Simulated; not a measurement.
**Run, GaAgS2**

Input file of the program:

```yaml
crystal:
  lattice:
    - [0.0, 5.723054, 0.0]
    - [5.723054, 0.0, 0.0]
    - [2.861527, 2.861527, -5.497177]
  atoms:
    - { symbol: Ag, position: [0.0, 0.0, 0.0] }
    - { symbol: Ag, position: [0.75, 0.25, 0.5] }
    - { symbol: S, position: [0.375, 0.3794, 0.75] }
    - { symbol: S, position: [0.6206, 0.125, 0.25] }
    - { symbol: S, position: [0.875, 0.8706, 0.75] }
    - { symbol: S, position: [0.1294, 0.625, 0.25] }
    - { symbol: Ga, position: [0.5, 0.5, 0.0] }
    - { symbol: Ga, position: [0.25, 0.75, 0.5] }
  symmetry: { tolerance: 0.0003 }
kpoints:
  mp_grid: { grid: [5, 5, 5], shift: [0, 0, 0] }
  band_path:
    path:
      - [0.0, 0.0, 0.0]
      - [0.5, 0.5, 0.5]
      - [0.5, 0.5, 0.25]
      - [0.0, 0.5, 0.0]
      - [0.0, 0.0, 0.0]
      - [0.0, 0.0, -0.5]
      - [0.0, 0.36451655, -0.31774173]
      - [0.0, 0.63548345, 0.31774173]
      - [0.0, 0.0, 0.0]
      - [0.5, 0.5, 0.5]
      - [0.36451655, 0.63548345, 0.5]
    npoints: 6
magnetization:
  spin_polarized: false
scf:
  occupations: { method: fermi_dirac }
  lower_state_search: "off"
  max_iter: 200
hamiltonian:
  pseudopotentials: { kind: paw }
  xc: pbe
basis:
  ecutwfc: 420
  fft_grid_basis: typed
output:
  forces: true
  stress: true
  eigenvalues: true
  bader: true
  populations: true
  elf: true
  write_potential: true
  volumetric_format: npy
  dos:
    e_range: [-12, 8]
    de: 0.05
    projected: { site_lists: { Ag: [Ag], Ga: [Ga], S: [S] } }
checkpoint:
  read: saved_state
```

The saved state is an earlier solution for the same cell, perhaps on another mesh. 

Excerpt of what it printed:

```
Pseudopotentials: kind: paw
Pseudopotential: Ag, paw, valence charge 19, recommended cutoff 420 eV (normal), Ag.paw
Pseudopotential: S, paw, valence charge 6, recommended cutoff 420 eV (normal), S.paw
Pseudopotential: Ga, paw, valence charge 13, recommended cutoff 420 eV (normal), Ga.paw
Functional definition: PBE
  exchange = pbe_x(kappa = kappa, mu = beta*pi^2/3)
  correlation = pbe_c(beta = beta)
Crystal: 8 atoms, lattice volume = 180.051 Å³
Basis set: ecut = 420 eV, 3579 PW (Γ), exchange–correlation on 80×80×96 points (8 copies of the dense FFT grid, shifted against one another)
Bands: 53, of which v1, the nominal top of the filled ones, is band 44 counted from 1 (43 counted from 0)
Symmetry: 8 space group operations
Space group: I-42d (ITA 122), of the structure as read, at distance tolerance 1.7e-3 Å
k-points: 18 of 125 (time reversal used)
Initial density: read from a saved state, or passed on in memory by an earlier SCF of this step, an earlier step, the calling program or the single point that the run made first
Functional: x = pbe(κ = 0.804, μ = 0.2195), c = pbe(β = 0.0667)
SCF iter   1: F=—  Δρ=5.35e-4  dr2=4.05e-4
SCF iter   2: F=—  Δρ=2.64e-4  dr2=9.76e-5
SCF iter   3: F=—  Δρ=1.05e-4  dr2=1.98e-5
SCF iter   4: F=—  Δρ=3.68e-5  dr2=2.66e-6
SCF iter   5: F=—  Δρ=1.61e-5  dr2=6.60e-7
SCF iter   6: F=—  Δρ=7.36e-6  dr2=1.51e-7
SCF iter   7: F=-26358.9669 eV  Δρ=1.69e-6  dr2=9.28e-9
Free energy (F): -26358.9669 eV
Harris-Foulkes:  -26358.9669 eV  (|F-HF|=7.53e-9)
Internal energy: -26358.9616 eV  (E = F + TS)
E sigma→0 (E₀):  -26358.9643 eV
Entropy (-TS):   -0.0054 eV (-0.672 meV/atom)
Fermi energy:    7.2369 eV
--- Forces (eV/Å), atoms counted from 1 ---
  atom   1  Ag     0.0000     0.0000     0.0000
  atom   2  Ag     0.0000     0.0000     0.0000
  atom   3  S      1.4689     0.0000     0.0000
  atom   4  S      0.0000    -1.4689     0.0000
  atom   5  S     -1.4689     0.0000     0.0000
  atom   6  S      0.0000     1.4689     0.0000
  atom   7  Ga     0.0000     0.0000     0.0000
  atom   8  Ga     0.0000     0.0000     0.0000
--- Stress (GPa, compression-positive) ---
       -1.2693       0.0000       0.0000
        0.0000      -1.2693       0.0000
        0.0000       0.0000      -0.9555
  P = ⅓ Tr σ = -1.1647 GPa (-11.647 kbar)
--- Bader charges: 8 sites ---
  site symbol  charge [e]  shift [e]
     0     Ag      0.3799     0.0048
     1     Ag      0.3799     0.0048
     2      S     -0.7593     0.0018
     3      S     -0.7593     0.0018
     4      S     -0.7593     0.0018
     5      S     -0.7593     0.0018
     6     Ga      1.1386     0.0011
     7     Ga      1.1387     0.0011
```

Origin: a known structure type with other elements, at an estimated volume, so it need not be a known compound.

Run time: the run behind this (8 atoms in its input) took 2.1 min of wall time on one thread (processor not recorded). The program was a development build.
